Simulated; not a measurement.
KNaCl₂ as one 4-atom ordering (P4/mmm) on the rocksalt lattice, relaxed with r2SCAN. The symmetry is P4/mmm (No. 123, tetragonal); conventional cell a = 4.254 Å, c = 6.012 Å, 27.20 Å³ an atom. Na is surrounded by 6 Cl at 3.01 Å; Cl is surrounded by 2 Na at 3.01 Å and 4 K at 3.01 Å; K is surrounded by 6 Cl at 3.01 Å; Cl is surrounded by 2 K at 3.01 Å and 4 Na at 3.01 Å.

The axes x, y and z are those of this cell:
```
CELL_PARAMETERS angstrom
4.25429 0.00000 0.00000
0.00000 4.25429 0.00000
0.00000 0.00000 6.01241
ATOMIC_POSITIONS crystal
Na 0.00000 0.00000 0.00000
Cl 0.00000 0.00000 0.50000
K 0.50000 0.50000 0.50000
Cl 0.50000 0.50000 0.00000
```

Unstrained: PBE gives a direct gap of 4.768 eV at Γ. The r2SCAN gap is direct at Γ: 5.490 eV. The HSE06 gap is direct at Γ: 6.112 eV. Meshes: PBE 6×6×4, r2SCAN 6×6×4, HSE06 4×4×4. Strains are changes of length per length, and xy shears are angles. After each strain the atoms were relaxed again with r2SCAN within the symmetry that the strain leaves, so tilts or polar shifts that break it weren't tested; points keep the names that they have in the unstrained zone. Simulation only: spin-unpolarised, and no claim that this is the phase found in nature.

**Question.** Apply xy shear, engineering strain (angle) -1.65 %. How far does the gap move, against the unstrained cell?

**Answer.** PBE: the gap goes from 4.768 to 4.760 eV (-0.008 eV). r2SCAN: the gap goes from 5.490 to 5.480 eV (-0.010 eV). The r2SCAN energy rises by 0.5 meV an atom.

The meshes of the hybrids are coarse, so their gaps aren't converged to the digits shown.

Wall-clock times with 4 atoms in the input: PBE band structure, 6.8 s on 2 threads; PBE single point, 9.4 s on 4 threads; PBE relaxation, 13 s on 2 threads; r2SCAN single point (2 runs), 7 to 19 s each on 2 to 4 threads; r2SCAN relaxation, 24 s on 2 threads; HSE06 single point, 1.8 min on 2 threads. They ran on Intel Xeon Platinum 8488C (Sapphire Rapids), where recorded. This isn't a like-for-like benchmark. Some hosts were shared, so the times are rough. The program was a development build.
